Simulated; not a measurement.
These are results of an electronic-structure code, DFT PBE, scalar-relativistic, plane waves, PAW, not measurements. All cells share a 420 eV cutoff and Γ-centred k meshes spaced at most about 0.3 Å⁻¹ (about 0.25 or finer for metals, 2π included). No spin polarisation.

These are static total energies at zero pressure.

**Question.** Order these relaxed structures of In2GaAs3 by energy, lowest first, with the energy over the lowest of them.
A.

```xyz
6
Lattice="4.2728 0.0000 0.0000 -2.1364 3.7004 0.0000 0.0000 0.0000 10.4922" Properties=species:S:1:pos:R:3 pbc="T T T"
In    0.0000    2.4669    0.0559
In    2.1364    1.2335    6.9279
Ga    0.0000    0.0000    3.4910
As    0.0000    2.4669    7.8814
As    2.1364    1.2335    4.2479
As    0.0000    0.0000    1.0033
```

B.

```xyz
6
Lattice="2.8768 1.6609 5.3685 -2.8768 1.6609 5.3685 0.0000 -3.3218 5.3685" Properties=species:S:1:pos:R:3 pbc="T T T"
In    0.0000    0.0000   13.1414
In    0.0000    0.0000    2.9642
Ga    0.0000    0.0000    0.0000
As    0.0000    1.6609    5.3685
As   -1.4384   -0.8305    5.3685
As    1.4384   -0.8305    5.3685
```

C.

```xyz
12
Lattice="4.2614 0.0000 0.0000 -2.1307 3.6905 0.0000 0.0000 0.0000 21.0948" Properties=species:S:1:pos:R:3 pbc="T T T"
In    0.0000    2.4603   14.0099
In    0.0000    2.4603    0.1815
In    2.1307    1.2302   10.3773
In    2.1307    1.2302   17.6427
Ga    0.0000    2.4603    6.9184
Ga    2.1307    1.2302    3.6365
As    0.0000    2.4603    2.8679
As    0.0000    2.4603    9.4201
As    0.0000    2.4603   16.6831
As    2.1307    1.2302    6.1501
As    2.1307    1.2302   13.0511
As    2.1307    1.2302   20.3144
```

**Answer.** A (0 meV/atom), C (10 meV/atom), B (457 meV/atom). Forms: A P3m1; C P3m1; B R-3m. Counting As atoms around Ga and In (those within 1.25 times the shortest such distance or 1.15 times the sum of covalent radii; the shortest distance is added where it is long for a bond): A has In 4, Ga 4; C has In 4, Ga 4; B has In 3, Ga 6 from 2.9 Å. All come from invented guesses. The lowest form computed isn't among them: it has In and Ga ordered on zinc blende sites, space group Imm2 (No. 44), 27.5 Å³/atom and lies 14 meV/atom below the best shown.

For metals, differences of a few meV/atom aren't resolved. Cells relaxed within their symmetry can be saddle points. Some types were kept out of the candidates beforehand, so the set may lack a known form.
